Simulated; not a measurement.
## ZrNb₃N: competing structures

All numbers below come from an electronic-structure code, DFT PBE, scalar-relativistic, plane waves, PAW. Settings: cutoff 420 eV, Γ-centred meshes spaced at most about 0.3 Å⁻¹, and about 0.25 Å⁻¹ or finer for metals (2π included), Gaussian smearing. No spin polarisation.

The zero of energy is the elements' standard structures at the same level (N₂ as a molecule); no fitted shifts are applied.

Temperature and zero-point effects are left out. Larger cells and other orderings weren't all tried, so the list isn't exhaustive.

Invented guesses were relaxed alike, and ends that match in structure were merged. ΔE counts from the first row. Coordination counts Nb or Zr atoms around N (for each partner element, those within 1.25 times its shortest distance or 1.15 times the sum of covalent radii, where it is the nearest in units of that sum or under 1.3; a plus sign parts groups by distance over the sum of covalent radii). The ends were matched against large subsets of the Crystallography Open Database and the Materials Project, so a missing match doesn't prove that a structure is unreported.

| # | reached from | type and space group | atoms | Å³/atom | coordination | ΔE (meV/atom) | gap on mesh (eV) | in databases |
| --- | --- | --- | --- | --- | --- | --- | --- | --- |
| 1 | Mn3NiN type (Pm-3m) | antiperovskite, Pm-3m (No. 221) | 5 | 16.5 | N 6 | 0 | 0.00 | no match |
| 2 | a relaxed cell, shaken at random and relaxed again | Pmmm (No. 47) | 5 | 16.7 | N 6 | 119 | 0.00 | no match |
| 3 | random cell | P-6m2 (No. 187) | 5 | 19.3 | N 3 | 928 | 0.00 | no match |
| 4 | random cell | Cmmm (No. 65) | 5 | 20.0 | N 2+2 | 1273 | 0.00 | no match |

The lowest: Space group Pm-3m (No. 221), cubic, a = 4.349 Å. Around Zr lie 12 Nb at 3.08 Å; around Nb lie 2 N at 2.17 Å, 4 Zr at 3.08 Å and 8 Nb at 3.08 Å; N has 6 Nb at 2.17 Å. Its energy over the elements is −0.48 eV/atom. A negative formation energy is needed for stability but isn't enough: competing phases decide. An observed structure of this formula, if there is one, may be missing.

```yaml
crystal:
  lattice:
    - [4.34949, 0.00000, 0.00000]
    - [0.00000, 4.34949, 0.00000]
    - [0.00000, 0.00000, 4.34949]
  atoms:
    - { symbol: Zr, position: [0.50000, 0.50000, 0.50000] }
    - { symbol: Nb, position: [0.00000, 0.50000, 0.00000] }
    - { symbol: Nb, position: [0.00000, 0.00000, 0.50000] }
    - { symbol: Nb, position: [0.50000, 0.00000, 0.00000] }
    - { symbol: N, position: [0.00000, 0.00000, 0.00000] }
```

The second: Space group Pmmm (No. 47), orthorhombic, a = 3.026 Å, b = 3.133 Å, c = 8.784 Å. Zr is surrounded by 4 Zr at 3.03–3.13 Å and 8 Nb at 3.13 Å; Nb on a site of symmetry mm2 is surrounded by 1 N at 2.15 Å, 8 Nb at 3.03–3.13 Å and 4 Zr at 3.13 Å; around Nb on a site of symmetry mmm lie 4 N at 2.18 Å and 12 Nb at 3.03–3.13 Å; N has 6 Nb at 2.15–2.18 Å. Counting Nb or Zr atoms around N, the first and the second both have N 6. Shaken at random and relaxed again, row 3 falls into row 2, 0.81 eV/atom lower, so it is a saddle point or a shallow minimum. Cells without such a test can be saddle points.

Space group Pmmm (No. 47). a = 3.026 Å, b = 3.133 Å, c = 8.784 Å, α = 90.00°, β = 90.00°, γ = 90.00°
```json
{"atom": "Zr", "site": "1c", "symmetry": "mmm", "x": "0.0000", "y": "0.0000", "z": "0.5000"}
{"atom": "Nb", "site": "2t", "symmetry": "mm2", "x": "0.5000", "y": "0.5000", "z": "0.7553"}
{"atom": "Nb", "site": "1a", "symmetry": "mmm", "x": "0.0000", "y": "0.0000", "z": "0.0000"}
{"atom": "N", "site": "1f", "symmetry": "mmm", "x": "0.5000", "y": "0.5000", "z": "0.0000"}
```

Some types were kept out of the candidates beforehand, so the set may lack a known form.
